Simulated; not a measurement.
Suppose B2As3 takes space group Cm (No. 8), with B on 2a and 2a; As on 2a, 2a and 2a. The guess for B2As3 was made by a generator: species swapped into a database cell of B2Pt3, with As on the Pt sites.

Theory: DFT PBE, scalar-relativistic, plane waves, PAW. Cutoff 420 eV, Γ-centred mesh, Gaussian smearing, no spin polarisation.

The zero of energy is the elements' standard structures at the same level; no fitted shifts are applied.

Question: Which cell and coordinates does it relax to?

Answer:

Space group Cm (No. 8). a = 6.000 Å, b = 3.359 Å, c = 8.082 Å, α = 90.00°, β = 103.68°, γ = 90.00°
| atom | site | symmetry | x | y | z |
| --- | --- | --- | --- | --- | --- |
| B | 2a | m | 0.1365 | 0.0000 | 0.7290 |
| B | 2a | m | 0.4488 | 0.5000 | 0.2222 |
| As | 2a | m | 0.0916 | 0.5000 | 0.1380 |
| As | 2a | m | 0.4964 | 0.0000 | 0.8133 |
| As | 2a | m | 0.1576 | 0.0000 | 0.4724 |

B on its first site is surrounded by 4 As at 2.06–2.11 Å; B on its second site has 4 As at 2.07–2.11 Å; As on its first site has 3 B at 2.07–2.09 Å and 1 As at 2.55 Å; As on its second site has 3 B at 2.06–2.11 Å and 1 As at 2.55 Å; 1 more site not described. Another local minimum with the same sites may exist.

Question: And its energy and gap?

Answer: The energy over the elements is +0.29 eV/atom and the gap on the 10×10×4 mesh of the 5-atom cell is 0 eV (a metal). It can't be a ground state, since the elements alone are lower.

The last run used Gaussian smearing of 0.10 eV. An odd number of electrons in the primitive cell allows no gap without spin; a larger cell or a magnetic state could open one. The cell is a metal run without spin; a magnetic state may lie lower. The reference form of As is held partly by dispersion forces, which this level lacks. Symmetry constrained the relaxation, so the result can be a saddle point. Another cell of the same search, in P-1, lies 72 meV/atom lower, so this cell isn't the stable form at this level.

Run times: 4 of the runs behind this (inputs of 5 to 10 atoms; 1 unconverged or failed) lasted 47 s to 2.6 min of wall time each, on 1 to 4 threads of Arm Neoverse V2. Launch command of the longest: `dft run input.yaml --threads 1 --pin off --max-ram 2560MiB --backend cpu --events-out ev --progress --plain --runs-dir out`. The hosts were shared, and the program was a development build.
